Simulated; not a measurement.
Input

```yaml
crystal:
  lattice:
    - [-1.630821421, 1.3403282324, 1.1953588129]
    - [1.3403282324, -1.630821421, 1.1953588129]
    - [3.0253917208, 3.0253917208, -1.7273976199]
  atoms:
    - { symbol: Co, position: [0.9584409246, 0.0415590754, 0.0], spin: 1.686 }
    - { symbol: Co, position: [0.7915590754, 0.2084409246, 0.5], spin: 1.686 }
hamiltonian:
  xc: pbe
  pseudopotentials:
    kind: paw
    paw:
      Co: "pseudopotentials/Co.paw"
basis:
  ecutwfc: 420
  fft_grid_basis: typed
kpoints:
  mp_grid: { grid: [18, 18, 9], shift: [0, 0, 0] }
magnetization:
  spin_polarized: true
scf:
  occupations: { method: fermi_dirac, width: 0.05 }
  lower_state_search: "off"
output:
  stress: true
```

and its output:

```
Engine: dft, x86_64-unknown-linux-gnu
Pseudopotentials: kind: paw
Pseudopotential: Co, paw, valence charge 17, recommended cutoff 420 eV (normal) 
Functional definition: PBE
  parameter kappa = 0.804
  parameter beta = 0.06672455060314922
  exchange = pbe_x(kappa = kappa, mu = beta*pi^2/3)
  correlation = pbe_c(beta = beta)
Crystal: 2 atoms, lattice volume = 19.999 Å³
Basis set: ecut = 420 eV, 391 PW (Γ)
Bands: 23, of which v1, the nominal top of the filled ones, is band 17 counted from 1 (16 counted from 0)
Symmetry: 4 space group operations
Space group: C2/c (ITA 15), of the structure as read, at distance tolerance 2.7e-5 Å
Magnetic group: BNS 15.85 (UNI 92), of the structure as read, at distance tolerance 2.7e-5 Å
k-points: 775 of 2916
Non-local potential: Co, projectors of the file, l = 0: 3, l = 1: 2, l = 2: 3, l = 3: 1
PAW form: soft (Blöchl's): semilocal exchange-correlation on the pseudo side does not see the compensation charge
PAW one-centre angular grid: Co, 590 points (default); XC on 64 Gauss nodes
Initial density: superposition of atomic densities (chi_scale 0.1, normalization cell)
Starting moments: Σ|m| = 3.372 μB on 2 of 2 sites
Initial wavefunctions: pseudopotential atomic-orbital guess
Functional: x = pbe(κ = 0.804, μ = 0.2195149727645171), c = pbe(β = 0.06672455060314922)
iter 1 solved again at ethr=1.17e-3 eV; its pass at ethr=3.10e-3 eV (dr2=3.97e-1 eV) is discarded
SCF iter   1: F=—  HF=-10252.138302 eV  |F-HF|=—  |Δ(HF+E_count)|=         —  Δρ=5.79e-2 (↑1.68e-2 ↓5.79e-2)  dr2=3.97e-1  dr2_m=1.66e-1  M=3.052 μB ∫|m|=3.113 μB  β_m=0.30  ethr=1.17e-3  ⟨swp⟩=1.0  Hψ=181646  notcnv=0
SCF iter   2: F=—  HF=-10252.132674 eV  |F-HF|=—  |Δ(HF+E_count)|=   5.63e-3  Δρ=3.49e-2 (↑1.77e-2 ↓3.49e-2)  dr2=5.92e-2  dr2_m=1.19e-1  M=3.069 μB ∫|m|=3.171 μB  β_m=1.00  ethr=1.17e-3  ⟨swp⟩=2.3  Hψ=51141  notcnv=0
SCF iter   3: F=—  HF=-10252.134520 eV  |F-HF|=—  |Δ(HF+E_count)|=   1.85e-3  Δρ=9.67e-3 (↑7.54e-3 ↓9.67e-3)  dr2=5.24e-3  dr2_m=1.19e-2  M=3.061 μB ∫|m|=3.274 μB  β_m=1.00  ethr=1.74e-4  ⟨swp⟩=2.2  Hψ=66764  notcnv=0  defer=12
SCF iter   4: F=—  HF=-10252.153762 eV  |F-HF|=—  |Δ(HF+E_count)|=   1.92e-2  Δρ=5.49e-3 (↑5.49e-3 ↓8.12e-4)  dr2=2.35e-3  dr2_m=1.68e-3  M=3.072 μB ∫|m|=3.317 μB  β_m=1.00  ethr=1.54e-5  ⟨swp⟩=2.1  Hψ=75058  notcnv=0  defer=188
SCF iter   5: F=—  HF=-10252.175232 eV  |F-HF|=—  |Δ(HF+E_count)|=   2.15e-2  Δρ=3.39e-3 (↑3.39e-3 ↓5.47e-4)  dr2=9.48e-4  dr2_m=6.52e-4  M=3.083 μB ∫|m|=3.342 μB  β_m=1.00  ethr=6.92e-6  ⟨swp⟩=2.2  Hψ=48535  notcnv=0  defer=188
SCF iter   6: F=—  HF=-10252.188527 eV  |F-HF|=—  |Δ(HF+E_count)|=   1.33e-2  Δρ=2.01e-3 (↑2.01e-3 ↓5.06e-4)  dr2=2.85e-4  dr2_m=2.78e-4  M=3.091 μB ∫|m|=3.357 μB  β_m=0.30  ethr=2.79e-6  ⟨swp⟩=2.0  Hψ=48293  notcnv=0  defer=188
Mixer restart at iter 6: flushing history
spin-set hold released at iteration 6 (site moments contracting): the magnetisation degrees of freedom join the quasi-Newton model from the next iteration; the mixer history was flushed
SCF iter   7: F=—  HF=-10252.197234 eV  |F-HF|=—  |Δ(HF+E_count)|=   8.71e-3  Δρ=1.93e-3 (↑1.93e-3 ↓1.24e-3)  dr2=6.12e-5  dr2_m=4.58e-4  M=3.097 μB ∫|m|=3.368 μB  β_m=0.65  ethr=8.40e-7  ⟨swp⟩=2.0  Hψ=51956  notcnv=0  defer=188
SCF iter   8: F=—  HF=-10252.206647 eV  |F-HF|=—  |Δ(HF+E_count)|=   9.41e-3  Δρ=2.60e-3 (↑2.60e-3 ↓2.94e-4)  dr2=7.53e-4  dr2_m=2.87e-4  M=3.114 μB ∫|m|=3.400 μB  β_m=0.68  ethr=1.80e-7  ⟨swp⟩=3.1  Hψ=70691  notcnv=0  defer=188
SCF iter   9: F=—  HF=-10252.206730 eV  |F-HF|=—  |Δ(HF+E_count)|=   8.32e-5  Δρ=2.22e-3 (↑8.96e-4 ↓2.22e-3)  dr2=1.00e-3  dr2_m=8.49e-5  M=3.116 μB ∫|m|=3.403 μB  β_m=0.58  ethr=1.80e-7  ⟨swp⟩=2.9  Hψ=75384  notcnv=0  defer=192
SCF iter  10: F=—  HF=-10252.206534 eV  |F-HF|=—  |Δ(HF+E_count)|=   1.96e-4  Δρ=1.28e-4 (↑1.21e-4 ↓1.28e-4)  dr2=8.87e-9  dr2_m=2.85e-6  M=3.117 μB ∫|m|=3.406 μB  β_m=0.79  ethr=1.80e-7  ⟨swp⟩=2.0  Hψ=63285  notcnv=0  defer=192
iter 11 did not close the SCF: its close was put off for a magnetic moment that had not settled (scf_convergence_deferred on its scf_iter line)
SCF iter  11: F=-10252.206535 eV  HF=-10252.206535 eV  |F-HF|=3.03e-8  |Δ(HF+E_count)|=   9.57e-7  Δρ=2.63e-5 (↑1.79e-5 ↓2.63e-5)  dr2=8.67e-8  dr2_m=5.30e-8  M=3.117 μB ∫|m|=3.407 μB  β_m=0.90  ethr=2.61e-11  ⟨swp⟩=4.2  Hψ=117187  notcnv=0
SCF iter  12: F=-10252.206535 eV  HF=-10252.206535 eV  |F-HF|=1.38e-10  |Δ(HF+E_count)|=   2.64e-8  Δρ=1.52e-6 (↑1.37e-6 ↓1.52e-6)  dr2=6.65e-11  dr2_m=3.18e-10  M=3.117 μB ∫|m|=3.407 μB  ethr=2.61e-11  ⟨swp⟩=1.6  Hψ=110408  notcnv=0
SCF 1 converged in 12 iterations: F = -10252.206535 eV  dr2 = 6.65e-11
SCF converged after 12 iterations
Magnetization: 3.1169 μB (18.5585 up, 15.4415 down)
Absolute magnetization: 3.4086 μB (∫|ρ↑−ρ↓|, with the PAW one-centre terms)
Spin contamination: 0.0469 ħ² per cell (⟨S²⟩ above its minimum at these occupations)
Per-site moments (μB) at R_I (Å): [(1.6258936545877785, 0.9942036660718723), (1.6258936545877787, 0.9942036660718723)]
Free energy (F): -10252.206535 eV
Harris-Foulkes:  -10252.206535 eV  (|F-HF|=1.38e-10)
Internal energy: -10252.194058 eV  (E = F + TS)
E sigma→0 (E₀):  -10252.200297 eV
Entropy (-TS):   -0.012477 eV (-6.239 meV/atom)
Fermi energy:    20.586397 eV
--- Per-component energies (eV) ---
  E_band       = -426.945124
  E_kinetic    = 912.799038
  E_local      = -5430.439989  (includes V_loc(G=0)·N_el)
  E_nonlocal   = 908.098939
  E_hartree    = 2287.045342
  E_xc         = -319.958291
  E_vxc        = -413.034757  (∫ρ·V_xc dr)
  E_paw        = -3030.964682  (= ΣΔE_a)
  E_vpaw       = -978.459150  (= ΣTr[D̂ρ^β])
  E_aug_tail   = 0.000203  (compensation charges beyond the density's cutoff)
  E_ewald      = -5578.774619
  E_smearing   = -0.012477  (= −TS)
  E_closure    = 0.000000  (closes the sum)
  Σ components = -10252.206535   (vs F -10252.206535, Δ=0.00e0)
--- Stress (GPa, compression-positive) ---
       21.601767      -0.108518       0.000931
       -0.108518      21.601767       0.000931
        0.000931       0.000931      21.741805
  P = ⅓ Tr σ = 21.6484 GPa (216.484 kbar)
```

Command:

```sh
dft run input.yaml --threads 1 --pin off --max-ram 3584MiB --backend cpu --events-out ev --progress --plain --runs-dir out
```

On 1 thread of Intel(R) Xeon(R) Platinum 8259CL CPU @ 2.50GHz (Skylake/Cascade Lake) (shared host) this took about 94 s of wall time and 86 s of CPU time.
